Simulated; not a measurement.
Computed with an electronic-structure code, DFT PBE, scalar-relativistic, plane waves, PAW. Settings: cutoff 420 eV, Γ-centred meshes spaced at most about 0.3 Å⁻¹, and about 0.25 Å⁻¹ or finer for metals (2π included), Gaussian smearing. No spin polarisation.

All energies are static (0 K, no zero-point motion).

Problem. Which of these relaxed structures of Hf2SeS3 is the lowest in energy?
A.

```
CELL_PARAMETERS angstrom
8.19164 0.00000 0.00000
-4.09582 7.09417 0.00000
0.00000 0.00000 3.38977
ATOMIC_POSITIONS crystal
Hf 0.33333 0.66667 0.50000
Hf 0.66667 0.33333 0.50000
Se 0.00000 0.00000 0.00000
S 0.50000 0.00000 0.50000
S 0.00000 0.50000 0.50000
S 0.50000 0.50000 0.50000
```

B.

```
CELL_PARAMETERS angstrom
6.59693 0.00000 0.00000
-3.29847 5.71311 0.00000
0.00000 0.00000 3.36354
ATOMIC_POSITIONS crystal
Hf 0.33333 0.66667 0.00000
Hf 0.66667 0.33333 0.00000
Se 0.00000 0.00000 0.00000
S 0.50000 0.00000 0.50000
S 0.50000 0.50000 0.50000
S 0.00000 0.50000 0.50000
```

C.

```
CELL_PARAMETERS angstrom
6.95110 0.00000 0.00000
-3.47555 6.01983 0.00000
0.00000 0.00000 3.18942
ATOMIC_POSITIONS crystal
Hf 0.33333 0.66667 0.50000
Hf 0.66667 0.33333 0.50000
Se 0.00000 0.00000 0.00000
S 0.50000 0.00000 0.00000
S 0.00000 0.50000 0.00000
S 0.50000 0.50000 0.00000
```

D.

```
CELL_PARAMETERS angstrom
4.47678 0.00000 0.00000
-2.23839 3.87700 0.00000
0.00000 0.00000 6.78008
ATOMIC_POSITIONS crystal
Hf 0.66667 0.33333 0.69019
Hf 0.33333 0.66667 0.30982
Se 0.00000 0.00000 0.00000
S 0.00000 0.00000 0.50000
S 0.66667 0.33333 0.30972
S 0.33333 0.66667 0.69028
```

Solution. B. The next of these, D, lies 17 meV/atom higher. Forms: B P6/mmm; D P-3m1; C P6/mmm; A P6/mmm. Counting S or Se atoms around Hf (for each partner element, those within 1.25 times its shortest distance or 1.15 times the sum of covalent radii, where it is the nearest in units of that sum or under 1.3; a plus sign parts groups by distance over the sum of covalent radii): B has Hf 6+3; D has Hf 10; C has Hf 6; A has Hf 3. All come from invented guesses. The lowest form computed isn't among them: it has space group P-4m2 (No. 115), 24.0 Å³/atom and lies 106 meV/atom below the best shown.

For metals, differences of a few meV/atom aren't resolved. These runs have no spin–orbit coupling, which can matter for Hf. Cells relaxed within their symmetry can be saddle points. Some types were kept out of the candidates beforehand, so the set may lack a known form.
